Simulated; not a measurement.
**AlAs (wurtzite) under strain**

Wurtzite AlAs, relaxed with r2SCAN. It is hexagonal, P6_3mc (No. 186); conventional cell a = 4.007 Å, c = 6.584 Å, 22.89 Å³ an atom. Al has 4 As at 2.46–2.47 Å; As has 4 Al at 2.46–2.47 Å.

The axes x, y and z are those of this cell:
```
Al As
1.0
     4.00698    0.00000    0.00000
    -2.00349    3.47015    0.00000
     0.00000    0.00000    6.58414
Al As
2 2
Cartesian
  0.0000 2.3134 0.0017
  2.0035 1.1567 3.2937
  0.0000 2.3134 2.4674
  2.0035 1.1567 5.7594
```

Unstrained: The PBE gap is indirect, 1.722 eV (Γ to k = (1/2, 0, 0.350)), below the direct gap of 1.777 eV at Γ. With r2SCAN the valence top lies at Γ and the conduction bottom at M, 2.132 eV higher; the smallest vertical gap, at Γ, is 2.287 eV. HSE06 gives an indirect gap of 2.406 eV, from Γ to k = (1/2, 0, 0.350); the least direct gap is 2.525 eV at Γ. Meshes: PBE 12×12×4, r2SCAN 12×12×4, HSE06 6×6×4. Strains are changes of length per length, and xy shears are angles. After each strain the atoms were relaxed again with r2SCAN within the symmetry that the strain leaves, so tilts or polar shifts that break it weren't tested; points keep the names that they have in the unstrained zone. No spin polarisation. The prototype was imposed, so other structures may be more stable.

Changes of the least gap in eV (an overlap counts as a negative gap):

| strain | volume change (%) | space group | PBE | r2SCAN | HSE06 | energy rise, r2SCAN (meV/atom) |
| --- | --- | --- | --- | --- | --- | --- |
| uniaxial +0.5 % along x | +0.5 | Cmc2_1 | – | -0.057 | – | 0.3 |
| xy shear, engineering strain (angle) +1.0 % | 0.0 | P2_1 | – | -0.095 | – | 0.3 |
| isotropic -1.0 % on every length | -3.0 | P6_3mc | – | -0.012 | – | 5.0 |
| epitaxial +2.0 % in the xy plane, free normal strain -0.79 % | +3.2 | P6_3mc | – | -0.261 | – | 10.0 |

Uniaxial +0.5 % along x, other directions held. r2SCAN: the gap goes from 2.132 to 2.075 eV (-0.057 eV); with r2SCAN the top three valence levels at Γ, grouped 2+1 from the top over 129 meV, become 1+1+1 over 123 meV. Stress change with r2SCAN, compression positive: xx -0.69, yy -0.25, zz -0.17 GPa.

Xy shear, engineering strain (angle) +1.0 %. r2SCAN: the gap goes from 2.132 to 2.037 eV (-0.095 eV); with r2SCAN the top three valence levels at Γ, grouped 2+1 from the top over 129 meV, become 1+1+1 over 161 meV. Stress change with r2SCAN, compression positive: xx 0.00, yy +0.01, zz 0.00, xy -0.45 GPa.

Isotropic -1.0 % on every length. r2SCAN: the gap goes from 2.132 to 2.120 eV (-0.012 eV); with r2SCAN the top three valence levels at Γ, grouped 2+1 from the top over 129 meV, become 2+1 over 136 meV. Stress change with r2SCAN, compression positive: xx +2.42, yy +2.42, zz +2.46 GPa. For r2SCAN, dE_g/d ln V = 0.4 eV over this step.

Epitaxial +2.0 % in the xy plane, free normal strain -0.79 %. r2SCAN: the gap goes from 2.132 to 1.871 eV (-0.261 eV); it turns from indirect (Γ → M) to direct (Γ); with r2SCAN the top three valence levels at Γ, grouped 2+1 from the top over 129 meV, become 1+2 over 76 meV. Stress change with r2SCAN, compression positive: xx -3.29, yy -3.29, zz -0.05 GPa.

The runs are scalar-relativistic, without spin-orbit coupling.

Where an edge lies off the special points, it is a point of the mesh or the k point where a search put PBE's edge or least direct gap, reused for the other functionals, whose own edges may lie a little apart.

Coordinates of k points refer to the reciprocal vectors of the primitive cell of the runs.

The meshes of the hybrids are coarse, so their gaps aren't converged to the digits shown.

The splittings at Γ are without spin-orbit coupling, which regroups them where it is of like size or larger.

Wall-clock times with 4 atoms in the input: PBE single point, 6.7 s; r2SCAN single point (5 runs), 15 to 60 s each; HSE06 single point, 3.7 min. They ran on 2 threads (processor not recorded). This isn't a like-for-like benchmark. The program was a development build.
